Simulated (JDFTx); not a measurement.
CuO:

```
Cu O
1.0
     2.83633    0.00000    0.00000
    -1.41816    2.45633    0.00000
     0.00000    0.00000    2.76811
Cu O
1 1
Direct
  0.00000 0.00000 0.00000
  0.66667 0.33333 0.50000
```

Measurements of this composition are mostly on another form, of space group No. 15.

- Program: JDFTx 1.7.0 (patched build)
- Task: relaxation of cell and atoms
- Functional: PBE
- Potentials or basis: unnamed-code-NC-SR-PBE with smoothed tails
- Cutoff: 1252 eV
- Density cutoff: 10014 eV
- k mesh: 6 × 6 × 5
- Occupations: fermi-dirac, width 0.05 eV
- Spin: no spin polarisation

At the start: pressure -0.9 GPa; volume 9.64 Å³/atom.

Task: Where does the relaxation end?

Result: Over 8 steps the energy falls by 10.6 meV/atom and the volume is 9.67 Å³/atom (+0.2 %); space group P-6m2 (No. 187, to 0.05 Å).

The path:
```
step  energy change (eV)  largest force (eV/Å)  pressure (GPa)  volume (Å³)
   1              0.0000                0.0000           -0.93        19.29
   2             -0.0048                0.0000           -0.52        19.26
   3             -0.0195                0.0000            1.16        19.17
   4             -0.0208                0.0000           -0.83        19.42
   5             -0.0211                0.0000            0.26        19.30
   6             -0.0211                0.0000            0.03        19.33
   7             -0.0211                0.0000            0.00        19.33
   8             -0.0211                0.0000            0.01        19.33
```

Final structure:
```
Cu O
1.0
     2.88494    0.00000    0.00000
    -1.44247    2.49844    0.00000
     0.00000    0.00000    2.68199
Cu O
1 1
Direct
  0.00000 0.00000 0.00000
  0.66667 0.33333 0.50000
```

Caveat: the k mesh is coarse (spacing up to 0.45 Å⁻¹), so the values aren't converged; an odd number of electrons without spin polarisation forces a metal; a magnetic or distorted state may lie lower; the run has no spin polarisation.

Time and hardware: the PBE cell relaxation behind this (2 atoms in its input) took 2.2 min on one thread of Intel Xeon Platinum 8375C (Ice Lake). Command: `jdftx -c 1 -i CuO.in -o CuO.out`. The host was shared with other jobs.
